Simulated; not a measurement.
All numbers below come from DFT PBE, scalar-relativistic, plane waves, PAW. Settings of the last relaxation (8-atom cell): 420 eV, 6×6×6 k points, Gaussian smearing of 0.02 eV, no spin polarisation.

Formation energies are uncorrected and count from the elements' standard states at the same level.

Q: Give a relaxed trial structure of a cubic semiconductor that holds Te and 2 more elements, with a gap near 1.9 eV, a formation energy near −0.37 eV/atom and about 24 Å³ per atom, in a cell of 8 atoms.

A: Be3ZnTe4, space group P-43m (No. 215). Around Be lie 4 Te at 2.48 Å; Zn is surrounded by 4 Te at 2.62 Å; Te has 3 Be at 2.48 Å and 1 Zn at 2.62 Å.

```yaml
crystal:
  lattice:
    - [5.79558, 0.00000, 0.00000]
    - [0.00000, 5.79558, 0.00000]
    - [0.00000, 0.00000, 5.79558]
  atoms:
    - { symbol: Be, position: [0.50000, 0.50000, 0.00000] }
    - { symbol: Be, position: [0.50000, 0.00000, 0.50000] }
    - { symbol: Be, position: [0.00000, 0.50000, 0.50000] }
    - { symbol: Zn, position: [0.00000, 0.00000, 0.00000] }
    - { symbol: Te, position: [0.73935, 0.73935, 0.73935] }
    - { symbol: Te, position: [0.73935, 0.26065, 0.26065] }
    - { symbol: Te, position: [0.26065, 0.73935, 0.26065] }
    - { symbol: Te, position: [0.26065, 0.26065, 0.73935] }
```

| Quantity | Value |
| --- | --- |
| Volume per atom | 24.33 Å³ |
| Density | 5.14 g/cm³ |
| Formation energy | −0.367 eV/atom |
| Gap on the 6×6×6 mesh of the 8-atom cell | 1.88 eV |

The cell was found from a structure generator's guess, not taken from experiment. The answer needn't be unique; the calculation gave this one.

Spin–orbit coupling, which can matter for Te, is left out. Kohn–Sham gaps at this level usually fall short of measured ones. The missing spin–orbit coupling can work the other way here. The reference form of Te is held partly by dispersion forces, which this level lacks. Symmetry constrained the relaxation, so the result can be a saddle point.

Wall time of the runs with 8 atoms in the input, where recorded: PBE single point, 3.7 s; PBE cell relaxation (2 runs), 22 to 40 s each. They ran on one thread of Intel Xeon 6975P-C (Granite Rapids). Launch command: `dft run input.yaml --threads 1 --pin off --max-ram 2560MiB --backend cpu --events-out ev --progress --plain --runs-dir out`. This isn't a like-for-like benchmark. The hosts were shared, so the times are rough. The program was a development build.
